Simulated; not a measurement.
# LaP (rocksalt): exact exchange against the cheap answer, part 2 of 3

How far do hybrid functionals move LaP (rocksalt) from its cheap description, and at what price?

unnamed code; DFT at several levels, plane waves, PAW. The steps go on from the part before.

## Step 4: HSE06

Contents of input.yaml:

```yaml
crystal:
  lattice:
    - [0.0, 3.0124996987, 3.0124996987]
    - [3.0124996987, 0.0, 3.0124996987]
    - [3.0124996987, 3.0124996987, 0.0]
  atoms:
    - { symbol: La, position: [0.5, 0.5, 0.5] }
    - { symbol: P, position: [0.0, 0.0, 0.0] }
basis:
  ecutwfc: 420
  ecutrho_ratio: 4
kpoints:
  mp_grid: { grid: [6, 6, 6] }
hamiltonian:
  xc: hse06
scf:
  occupations: { method: gaussian, width: 0.05 }
  n_extra_bands: 9
output:
  forces: true
  stress: true
  eigenvalues: true
  populations: true
  hubbard: { sites: [{ species: La, l: f }] }
  dos: { projected: true, de: 0.02 }
  write_density: true
  write_potential: true
  elf: true
  volumetric_format: npy
```

Started as:

```
dft run input.yaml --threads 4 --pin off --max-ram 6144MiB --backend cpu --events-out ev --progress --plain --runs-dir out
```

What it wrote:

```text
Warning: output.stress: scf.convergence.dr2_threshold = 1e-7 eV (the SCF's general default) is looser than the 2e-10 eV advised for a printed stress (1e-10 eV for each atom of the cell: 2). What an SCF threshold leaves in a stress goes as its square root, and in the free energy as the threshold itself, and one threshold admits the most on a small cell: of the crystals measured, under no hybrid functional and no lock of the moments, on runs that ended without the residual-converged pass, on stresses that held no estimate of that error, the worst erred by over 100 MPa in a component at 1e-7 eV an atom and by under 5 at 1e-10. Set scf.convergence.dr2_threshold to 2e-10 eV or tighter. The threshold is an SCF's pass mark: one that does not reach it within its budget of iterations ends unconverged, or closes short of it on a stop that the run arms, and scf.convergence.dr2_threshold's page says what that costs each kind of run
Warning: output.stress: scf.exx.energy_threshold = 1e-6 eV is looser than the 2e-8 eV advised for a stress under a hybrid functional (1e-8 eV for each atom of the cell: 2). Every SCF of the exchange loop can meet its threshold on dr2 while the loop round them stops early: no threshold on dr2 bounds what that leaves in the stress. Set scf.exx.energy_threshold to 2e-8 eV or tighter. The threshold is the loop's pass mark: a loop that does not reach it within its budget of cycles ends unconverged, and scf.exx.energy_threshold's page has the law
Warning: RAYON_NUM_THREADS=4 ignored (pool sized by the plan → 4); use --threads N
La: projections on atomic orbitals take those of the free atom [Kr 4d10] 4f0 5s2 5p6 5d1 6s2, of charge +0.00 (hamiltonian.pseudopotentials.projection_atoms); the dataset's partial waves leave at most 1.9e-5 of an orbital's norm unspanned inside its sphere
scf.n_extra_bands = 9 over 8 filled bands (N_el = 16.0): the run solves 17 bands
Engine: dft, aarch64-unknown-linux-gnu
Pseudopotentials: kind: paw
Pseudopotential: La, paw, valence charge 11, recommended cutoff 420 eV (normal), La.paw
Pseudopotential: P, paw, valence charge 5, recommended cutoff 420 eV (normal), P.paw
Functional definition: HSE06
  parameter a = 0.25
  parameter omega = 0.11/bohr
  exchange = pbe_x - a*pbe_x_sr(omega) + a*exact_x_sr(omega)
  correlation = pbe_c
Crystal: 2 atoms, lattice volume = 54.678 Å³
Basis set: ecut = 420 eV, 1067 PW (Γ), exchange–correlation on 60×60×60 points (8 copies of the dense FFT grid, shifted against one another)
Bands: 17, of which v1, the nominal top of the filled ones, is band 8 counted from 1 (7 counted from 0)
Symmetry: 48 space group operations
Space group: Fm-3m (ITA 225), of the structure as read, at distance tolerance 3.8e-5 Å
k-points: 16 of 216
Non-local potential: La, projectors of the file, l = 0: 3, l = 1: 2, l = 2: 2, l = 3: 3
Non-local potential: P, projectors of the file, l = 0: 2, l = 1: 2, l = 2: 2
PAW form: soft (Blöchl's): semilocal exchange-correlation on the pseudo side does not see the compensation charge
PAW frozen core: La, regenerated for the run's functional, and the local potential with it (the file was generated under x = pbe(κ = 0.804, μ = 0.2195149727645171), c = pbe(β = 0.06672455060314922))
PAW frozen core: P, regenerated for the run's functional, and the local potential with it (the file was generated under x = pbe(κ = 0.804, μ = 0.2195149727645171), c = pbe(β = 0.06672455060314922))
PAW one-centre angular grid: La, 590 points (default); XC on 64 Gauss nodes
PAW one-centre angular grid: P, 110 points (default); XC on 64 Gauss nodes
Initial density: superposition of atomic densities (neutral atoms: chi_scale 0, normalization atom), corrected by the library's trained network
Initial wavefunctions: pseudopotential atomic-orbital guess
Functional: x = pbe(κ = 0.804, μ = 0.2195149727645171), c = pbe(β = 0.06672455060314922), warm-up for x = pbe(κ = 0.804, μ = 0.2195149727645171) + 0.25 (exact − pbe) at short range (hse, ω = 0.20786987370883472 Å⁻¹), c = pbe(β = 0.06672455060314922); HSE06 as pw.x's `hse` composes it (authors' and Libxc's form: `xc: wpbeh`)
SCF iter   1: F=—  HF=-7008.947052 eV  |F-HF|=—  |Δ(HF+E_count)|=         —  Δρ=1.20e-3  dr2=1.26e-3  ethr=1.77e-3  ⟨swp⟩=5.3  Hψ=1194  notcnv=0
preconditioner: auto → none  [insulator: Δε(μ)=0.173 eV  Ē_g=11.496 eV  σ=0.050 eV  W_gap=0.99  n_scr=14 (ndim 8)  ℏωp=18.8 eV  f_vac=0.000  D(μ)=0.03/eV (n_scr^D=0)]
SCF iter   2: F=—  HF=-7008.947385 eV  |F-HF|=—  |Δ(HF+E_count)|=   3.34e-4  Δρ=6.25e-4  dr2=3.86e-4  ethr=7.86e-6  ⟨swp⟩=4.4  Hψ=844  notcnv=0  defer=1
iter 3 solved again at ethr=7.24e-8 eV; its pass at ethr=2.41e-6 eV (dr2=1.16e-5 eV) is discarded
SCF iter   3: F=—  HF=-7008.947294 eV  |F-HF|=—  |Δ(HF+E_count)|=   9.19e-5  Δρ=2.13e-4  dr2=1.27e-5  ethr=7.24e-8  ⟨swp⟩=4.6  Hψ=992  notcnv=0
SCF iter   4: F=—  HF=-7008.947308 eV  |F-HF|=—  |Δ(HF+E_count)|=   1.44e-5  Δρ=5.99e-5  dr2=1.13e-6  ethr=7.24e-8  ⟨swp⟩=3.2  Hψ=541  notcnv=0
SCF iter   5: F=-7008.947310 eV  HF=-7008.947310 eV  |F-HF|=2.38e-8  |Δ(HF+E_count)|=   2.02e-6  Δρ=1.47e-5  dr2=8.10e-8  ethr=7.05e-9  ⟨swp⟩=3.4  Hψ=479  notcnv=0
SCF 1 converged in 5 iterations: F = -7008.947310 eV  dr2 = 8.10e-8
Initial density: handed on by an earlier stage of this run
Initial wavefunctions: those handed on with the density
Functional: x = pbe(κ = 0.804, μ = 0.2195149727645171) + 0.25 (exact − pbe) at short range (hse, ω = 0.20786987370883472 Å⁻¹), c = pbe(β = 0.06672455060314922); HSE06 as pw.x's `hse` composes it (authors' and Libxc's form: `xc: wpbeh`)
Exchange kernel: α = 0.2500, screened, ω = 0.2079 Å⁻¹, Wigner–Seitz truncation, v(0) = 1046.8198 eV·Å³, q-mesh 6×6×6, nearest image of the exchange supercell L = 25.56 Å, pair-density grid 15×15×15, without the augmentation charges, whose exchange is taken in its separable form by FFT convolution over the k-point mesh (sized by the pseudopotential files, 24×24×24 at the most), smooth part of the exact exchange by density-matrix convolution
Frozen-core exchange: fock
iter 1 solved again at ethr=1.88e-4 eV; its pass at ethr=1.00e-1 eV (dr2=3.01e-2 eV) is discarded
SCF iter   1: F=—  HF=-7014.214432 eV  |F-HF|=—  |Δ(HF+E_count)|=         —  Δρ=6.30e-3  dr2=5.47e-2  ethr=1.88e-4  ⟨swp⟩=6.9  Hψ=1657  notcnv=0
eigensolver tolerance schedule calibrated: the retry pair's looser diagonalisation under-reported the residual by θ = 0.40 (0.15/decade); ethr = c·dr2/N_el runs at the constant in force after the calibration composes with the one it found (an armed cap, an earlier calibration), c = 4.8e-2
preconditioner: auto → none  [insulator: Δε(μ)=0.112 eV  Ē_g=14.415 eV  σ=0.050 eV  W_gap=0.89  n_scr=14 (ndim 8)  ℏωp=18.8 eV  f_vac=0.000  D(μ)=0.18/eV (n_scr^D=0)]
SCF iter   2: F=—  HF=-7014.195280 eV  |F-HF|=—  |Δ(HF+E_count)|=   1.92e-2  Δρ=2.71e-3  dr2=6.72e-3  ethr=1.48e-4  ⟨swp⟩=4.9  Hψ=1008  notcnv=0
preconditioner: auto → Kerker (q_TF=auto, 2.223 Å⁻¹)  [metal: Δε(μ)=0.023 eV  Ē_g=14.178 eV  σ=0.050 eV  W_gap=0.26  n_scr=14 (ndim 8)  ℏωp=18.8 eV  f_vac=0.000  D(μ)=0.59/eV (n_scr^D=0)]
SCF iter   3: F=—  HF=-7014.202860 eV  |F-HF|=—  |Δ(HF+E_count)|=   7.58e-3  Δρ=1.60e-3  dr2=1.56e-3  ethr=1.79e-5  ⟨swp⟩=4.9  Hψ=886  notcnv=0
SCF iter   4: F=—  HF=-7014.202387 eV  |F-HF|=—  |Δ(HF+E_count)|=   4.73e-4  Δρ=9.50e-4  dr2=5.00e-4  ethr=4.46e-6  ⟨swp⟩=3.8  Hψ=691  notcnv=0
SCF iter   5: F=—  HF=-7014.202255 eV  |F-HF|=—  |Δ(HF+E_count)|=   1.32e-4  Δρ=1.30e-4  dr2=2.27e-4  ethr=1.30e-6  ⟨swp⟩=3.3  Hψ=579  notcnv=0
SCF iter   6: F=—  HF=-7014.203239 eV  |F-HF|=—  |Δ(HF+E_count)|=   9.84e-4  Δρ=5.36e-4  dr2=3.87e-4  ethr=2.30e-8  ⟨swp⟩=5.7  Hψ=1088  notcnv=0
SCF iter   7: F=—  HF=-7014.203125 eV  |F-HF|=—  |Δ(HF+E_count)|=   1.15e-4  Δρ=8.73e-5  dr2=1.75e-5  ethr=2.30e-8  ⟨swp⟩=5.7  Hψ=743  notcnv=0
SCF iter   8: F=—  HF=-7014.203157 eV  |F-HF|=—  |Δ(HF+E_count)|=   3.24e-5  Δρ=9.45e-5  dr2=1.28e-5  ethr=2.30e-8  ⟨swp⟩=5.1  Hψ=717  notcnv=0
SCF iter   9: F=-7014.203154 eV  HF=-7014.203154 eV  |F-HF|=4.47e-8  |Δ(HF+E_count)|=   3.37e-6  Δρ=1.23e-5  dr2=1.60e-6  ethr=2.30e-8  ⟨swp⟩=4.1  Hψ=503  notcnv=0
SCF 2 stopped early in 9 iterations: F = -7014.203154 eV  dr2 = 1.60e-6
hybrid outer 1: dexx = +1.148e-2 eV, tail = 1.64e-5 eV
Exchange kernel: α = 0.2500, screened, ω = 0.2079 Å⁻¹, Wigner–Seitz truncation, v(0) = 1046.8198 eV·Å³, q-mesh 6×6×6, nearest image of the exchange supercell L = 25.56 Å, pair-density grid 15×15×15, without the augmentation charges, whose exchange is taken in its separable form by FFT convolution over the k-point mesh (sized by the pseudopotential files, 24×24×24 at the most), smooth part of the exact exchange by density-matrix convolution
Frozen-core exchange: fock
SCF iter   1: F=—  HF=-7014.202995 eV  |F-HF|=—  |Δ(HF+E_count)|=         —  Δρ=4.32e-5  dr2=1.76e-6  ethr=5.11e-7  ⟨swp⟩=6.0  Hψ=896  notcnv=0
preconditioner: auto → none  [insulator: Δε(μ)=0.085 eV  Ē_g=14.175 eV  σ=0.050 eV  W_gap=0.77  n_scr=14 (ndim 8)  ℏωp=18.8 eV  f_vac=0.000  D(μ)=0.31/eV (n_scr^D=0)]
SCF iter   2: F=—  HF=-7014.202995 eV  |F-HF|=—  |Δ(HF+E_count)|=   3.61e-7  Δρ=1.32e-5  dr2=1.62e-7  ethr=9.37e-9  ⟨swp⟩=3.2  Hψ=472  notcnv=0
SCF iter   3: F=—  HF=-7014.202995 eV  |F-HF|=—  |Δ(HF+E_count)|=   6.32e-7  Δρ=4.37e-6  dr2=1.69e-8  ethr=3.73e-10  ⟨swp⟩=5.1  Hψ=869  notcnv=0
SCF iter   4: F=-7014.202995 eV  HF=-7014.202995 eV  |F-HF|=9.48e-10  |Δ(HF+E_count)|=   2.98e-9  Δρ=1.19e-6  dr2=2.99e-9  ethr=7.12e-11  ⟨swp⟩=3.1  Hψ=500  notcnv=0  defer=2
SCF 3 converged in 4 iterations: F = -7014.202995 eV  dr2 = 2.99e-9
  Residual-converged pass: ⟨swp⟩=3.1  Hψ=521  notcnv=0  max |occ|·‖R‖ = 2.4e-6 eV (tolerance 2.4e-6 eV)  dr2=2.52e-9  dr2_onsite=1.33e-11  max |Δocc| = 5.8e-10
hybrid outer 2: dexx = +7.498e-7 eV, tail = 1.41e-8 eV, Δε = 3.38e-3 eV (about 1.05e-4 eV left of the loop's levels)
hybrid SCF converged: 2 outer / 13 inner (+5 warm-up), last move |dexx| = 7.50e-7 eV, tail = 1.41e-8 eV
Stability not checked: this state was not tested for a lower state beside it, because the functional holds exact exchange (a hybrid, or Hartree-Fock), whose exchange loop this test does not read (fock_operator; see scf.lower_state_search)
Free energy (F): -7014.202995 eV
Frozen-core exchange: fock
Harris-Foulkes:  -7014.202995 eV  (|F-HF|=9.48e-10)
Internal energy: -7014.202619 eV  (E = F + TS)
E sigma→0 (E₀):  -7014.202807 eV
Entropy (-TS):   -0.000376 eV (-0.188 meV/atom)
Fermi energy:    8.962026 eV
--- Per-component energies (eV) ---
  E_band       = -58.789533
  E_kinetic    = 261.295963
  E_local      = -387.505987  (includes V_loc(G=0)·N_el)
  E_nonlocal   = 127.653339
  E_hartree    = 119.510039
  E_xc         = -163.454231
  E_vxc        = -168.488138  (∫ρ·V_xc dr)
  E_exx        = -29.901026  (= α·E_x^exact, valence–valence)
  E_paw        = -5998.395478  (= ΣΔE_a)
  E_vpaw       = -70.962803  (= ΣTr[D̂ρ^β])
  E_aug_tail   = 0.000003  (compensation charges beyond the density's cutoff)
  E_ewald      = -943.159522
  E_core_change = -0.245714  (= ΣΔE_core)
  E_smearing   = -0.000376  (= −TS)
  E_closure    = -0.000003  (closes the sum)
  Σ components = -7014.202995   (vs F -7014.202995, Δ=0.00e0)
--- Forces (eV/Å), atoms counted from 1 ---
  atom   1  La     0.00000000    -0.00000000    -0.00000000
  atom   2  P     -0.00000000     0.00000000     0.00000000
  max |Σ_I F_I| component: 1.12e-29 eV/Å
--- Stress (GPa, compression-positive) ---
        0.986572      -0.000000      -0.000000
        0.000000       0.986572       0.000000
       -0.000000       0.000000       0.986572
  P = ⅓ Tr σ = 0.9866 GPa (9.866 kbar)
--- Band table (eV; the first three rows and the last of 16) ---
  k-point 0: bands = ["-25.5912", "-7.9664", "-7.9664", "-7.9664", "-1.6111", "8.9192", "8.9192", "8.9192", "11.0867", "11.0867", "11.0867", "11.9005", "11.9005", "13.4178", "13.6936", "14.3678", "14.3678"]
  k-point 1: bands = ["-25.5777", "-8.1838", "-7.9783", "-7.9783", "-1.2032", "7.6648", "8.1014", "8.1014", "11.3025", "11.5551", "11.5551", "12.9553", "12.9553", "13.8027", "14.3696", "14.3696", "14.3724"]
  k-point 2: bands = ["-25.5505", "-8.5698", "-8.0018", "-8.0018", "-0.3606", "5.9675", "7.1382", "7.1382", "11.9190", "12.6815", "12.6815", "13.9481", "13.9481", "14.1918", "14.3333", "14.3333", "14.3817"]
  k-point 15: bands = ["-25.5196", "-8.4400", "-8.2700", "-8.2327", "-0.8215", "7.1731", "7.4586", "7.6916", "10.8097", "13.1104", "13.8322", "13.9920", "14.0596", "14.0685", "14.2694", "14.7217", "14.8731"]
--- Löwdin populations: 2 sites ---
  site symbol       q [e]
     0     La     10.4686
     1      P      5.4975
  spilling = 0.002120 (of n_electrons = 16.000000)
--- Occupation matrices: 1 shell (Löwdin-built; ε = 2.00e-2, provisional) ---
  La0 f_4F: site group Oh (m-3m)
  La0 f_4F -      Tr n = 0.0675  λ = 0.001 0.006 0.006 0.006 0.016 0.016 0.016  [7× z3 0.14 (T1u 0.43) T1u(0.43)]
  Tr n, λ and their labels are of the run-group-symmetrised matrices; stabiliser: 96 of 96 elements of G0×{1,Θ} (closed), max defect 6.7e-17 at τ = 4.2e-3
```

It took 32 s on 4 threads of Arm Neoverse N1, shared host; peak memory 1.6 GiB.

Read off: volume 27.339 Å³/atom, pressure 0.99 GPa, mesh gap 0.09 eV.

The density of states, summed over windows 1 eV wide (valence-band top at zero):

```
from  to  total  P 3p  La 5d  La 4f
  -7  -6   0.00  0.00   0.00   0.00
  -6  -5   0.00  0.00   0.00   0.00
  -5  -4   0.00  0.00   0.00   0.00
  -4  -3   0.29  0.16   0.08   0.00
  -3  -2   1.47  0.88   0.34   0.02
  -2  -1   3.54  2.29   1.02   0.06
  -1   0   0.70  0.50   0.13   0.04
   0   1   0.08  0.01   0.07   0.00
   1   2   0.50  0.06   0.37   0.04
   2   3   1.24  0.12   0.82   0.20
   3   4   1.50  0.06   0.91   0.38
```

Below -7 eV the file holds 1.9 more states, down to its end at -10 eV.

The projection uses the shells of the potentials' files: it has no valence p orbitals on La, so such weight is missing from the shares.

The maps below are laid out on this run's own conventional cell (a, b, c = 6.025, 6.025, 6.025 Å).

Density in a lattice plane of the grid's cell (edges 6.02 and 6.02 Å, at 0.000 of the third edge), which holds La and P.

Ten even steps from '0' (0.03 e/Å³) to '9' (1.64 e/Å³):
```
123321114799899741112332
343211012589998521011234
332110001245654210001123
111100000012221000000111
110000000001110000000001
221000000111111100000012
654210001123332110001245
998521011234343211012589
899741112332123321114799
789842112430003421124898
899741112332123321114799
998521011234343211012589
654210001123332110001245
221000000111111100000012
110000000001110000000001
111100000012221000000111
332110001245654210001123
343211012589998521011234
123321114799899741112332
003421124898789842112430
```
Columns run along the first of these edges and rows up along the second, over one cell in 24 and 20 even steps from the bottom left corner. Atoms in the plane (fractional): La at (0.00, 0.50), La at (0.50, 0.00), P at (0.00, 0.00), P at (0.50, 0.50).

ELF in the same plane.

Ten even steps from ' ' (0.01) to '@' (0.85):
```
  ..**@@@@**::--%%@@%%==..==%%@@%%--::**@@@@**..
**%%@@@@@@**::::++@@@@@@%%@@@@@@++::::**@@@@@@%%
@@@@@@@@%%++..  ::++%%@@@@@@%%++::  ..++%%@@@@@@
########++--..    ..--==++==--..    ..--++######
::::::::..........::::::::::::::..........::::::
++==--..    ..--++##############++--..    ..--==
@@@@%%++::  ..++%%@@@@@@@@@@@@@@%%++..  ::++%%@@
%%@@@@@@++::::**@@@@@@%%**%%@@@@@@**::::++@@@@@@
..==%%@@%%--::**@@@@**..  ..**@@@@**::--%%@@%%==
  ..**@@%%==::##@@@@==      ==@@@@##::==%%@@**..
..==%%@@%%--::**@@@@**..  ..**@@@@**::--%%@@%%==
%%@@@@@@++::::**@@@@@@%%**%%@@@@@@**::::++@@@@@@
@@@@%%++::  ..++%%@@@@@@@@@@@@@@%%++..  ::++%%@@
++==--..    ..--++##############++--..    ..--==
::::::::..........::::::::::::::..........::::::
########++--..    ..--==++==--..    ..--++######
@@@@@@@@%%++..  ::++%%@@@@@@%%++::  ..++%%@@@@@@
**%%@@@@@@**::::++@@@@@@%%@@@@@@++::::**@@@@@@%%
  ..**@@@@**::--%%@@%%==..==%%@@%%--::**@@@@**..
    ==@@@@##::==%%@@**..  ..**@@%%==::##@@@@==  
```
Columns run along the first of these edges and rows up along the second, over one cell in 24 and 20 even steps from the bottom left corner. Atoms in the plane (fractional): La at (0.00, 0.50), La at (0.50, 0.00), P at (0.00, 0.00), P at (0.50, 0.50).

Both are smooth fields of the valence electrons: close to the nuclei they are not physical.

Outside the cores ELF peaks at 0.84 in the shell around P, 1.0 Å from P.

(Part 2 of 3 ends here.)
